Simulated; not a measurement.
Level of theory: DFT PBE, scalar-relativistic, plane waves, PAW. Settings: cutoff 420 eV, Γ-centred meshes spaced at most about 0.3 Å⁻¹, and about 0.25 Å⁻¹ or finer for metals (2π included), Gaussian smearing. No spin polarisation.

All energies are static (0 K, no zero-point motion).

Question: Order these relaxed structures of BeZn3Te4 by energy, lowest first, with the energy over the lowest of them.
A.

```
Be Zn Te
1.0
     5.68307    0.00000    0.00000
     0.00000    5.68307    0.00000
     0.00000    0.00000    5.68307
Be Zn Te
1 3 4
Direct
  0.00000 0.00000 0.00000
  0.50000 0.00000 0.50000
  0.00000 0.50000 0.50000
  0.50000 0.50000 0.00000
  0.50000 0.50000 0.50000
  0.00000 0.50000 0.00000
  0.50000 0.00000 0.00000
  0.00000 0.00000 0.50000
```

B.

```
Be Zn Te
1.0
    -3.02502    3.02502    6.03793
     3.02502   -3.02502    6.03793
     3.02502    3.02502   -6.03793
Be Zn Te
1 3 4
Direct
  0.50000 0.50000 0.00000
  0.00000 0.00000 0.00000
  0.25000 0.75000 0.50000
  0.75000 0.25000 0.50000
  0.85449 0.85449 0.47071
  0.38377 0.38377 0.52929
  0.14551 0.61623 0.00000
  0.61623 0.14551 0.00000
```

C.

```
Be Zn Te
1.0
     4.26973    0.00000    0.00000
     0.00000    4.26973    0.00000
     0.00000    0.00000   12.16196
Be Zn Te
1 3 4
Direct
  0.50000 0.50000 0.00000
  0.00000 0.00000 0.24016
  0.50000 0.50000 0.50000
  0.00000 0.00000 0.75984
  0.50000 0.00000 0.37001
  0.00000 0.50000 0.62999
  0.50000 0.00000 0.89086
  0.00000 0.50000 0.10914
```

D.

```
Be Zn Te
1.0
     1.99786    1.15347   13.20700
    -1.99786    1.15347   13.20700
     0.00000   -2.30693   13.20700
Be Zn Te
1 3 4
Direct
  0.00000 0.00000 0.00000
  0.25147 0.25147 0.25147
  0.50000 0.50000 0.50000
  0.74853 0.74853 0.74853
  0.62987 0.62987 0.62987
  0.87618 0.87618 0.87618
  0.12382 0.12382 0.12382
  0.37013 0.37013 0.37013
```

Answer: B (0 meV/atom), C (11 meV/atom), D (351 meV/atom), A (376 meV/atom). Forms: B I-42m; C P-4m2; D R-3m; A Pm-3m. Counting Te atoms around Be and Zn (those within 1.25 times the shortest such distance or 1.15 times the sum of covalent radii, 1.27 where that leaves under three; the shortest distance is added where it exceeds 1.18 times the sum of covalent radii): B has Be 4, Zn 4; C has Be 4, Zn 4; D has Be 6, Zn 6; A has Be 6 from 2.8 Å, Zn 6. All come from invented guesses. Shaken at random and relaxed again, C came back.

For metals, differences of a few meV/atom aren't resolved. These runs have no spin–orbit coupling, which can matter for Te. Cells without such a test can be saddle points. Some types were kept out of the candidates beforehand, so the set may lack a known form.
